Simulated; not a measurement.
Cu Kα1 powder pattern (kinematic, no thermal factors).
2θ (°) (relative intensity): 17.06 (7), 19.05 (25), 24.16 (7), 31.00 (5), 34.42 (100), 34.52 (49), 38.66 (4), 39.64 (8), 42.57 (3), 46.99 (3), 47.07 (3), 49.48 (33), 49.55 (66), 52.72 (2), 53.49 (2), 55.79 (1), 59.60 (3), 61.72 (33), 65.17 (2), 67.28 (1), 72.57 (10), 72.79 (5), 75.83 (1), 81.04 (1), 82.85 (14), 82.91 (14), 83.07 (14)

The pattern is computed from a structure relaxed with DFT PBE, scalar-relativistic, plane waves, PAW. No spin polarisation. Its elements are Mg, S, Zn.

**Question.** Give the structure.

**Answer.** Mg3ZnS4.
Space group I4/mmm (No. 139). a = 5.206 Å, b = 5.206 Å, c = 10.385 Å, α = 90.00°, β = 90.00°, γ = 90.00°
```csv
atom,site,symmetry,x,y,z
Mg,4d,-4m2,0.0000,0.5000,0.2500
Mg,2b,4/mmm,0.5000,0.5000,0.0000
Zn,2a,4/mmm,0.0000,0.0000,0.0000
S,4c,mmm.,0.0000,0.5000,0.0000
S,4e,4mm,0.0000,0.0000,0.2456
```

A pattern alone doesn't exclude other cells with like lines; this is the one computed.

Another cell of Mg3ZnS4 relaxed alike, in P-43m, lies 67 meV/atom lower, so this cell isn't the stable form at this level.

It was reached by relaxing an invented guess, and it needn't be the stable form of this composition.

Wall times with 8 atoms in the input, where recorded: PBE cell relaxation (2 runs), 15 to 44 s each; PBE single point, 1.9 min. They ran on one thread of Intel Xeon 6975P-C (Granite Rapids). The times give a sense of scale, and aren't a controlled comparison. The hosts were shared, so the times are rough. The program was a development build.
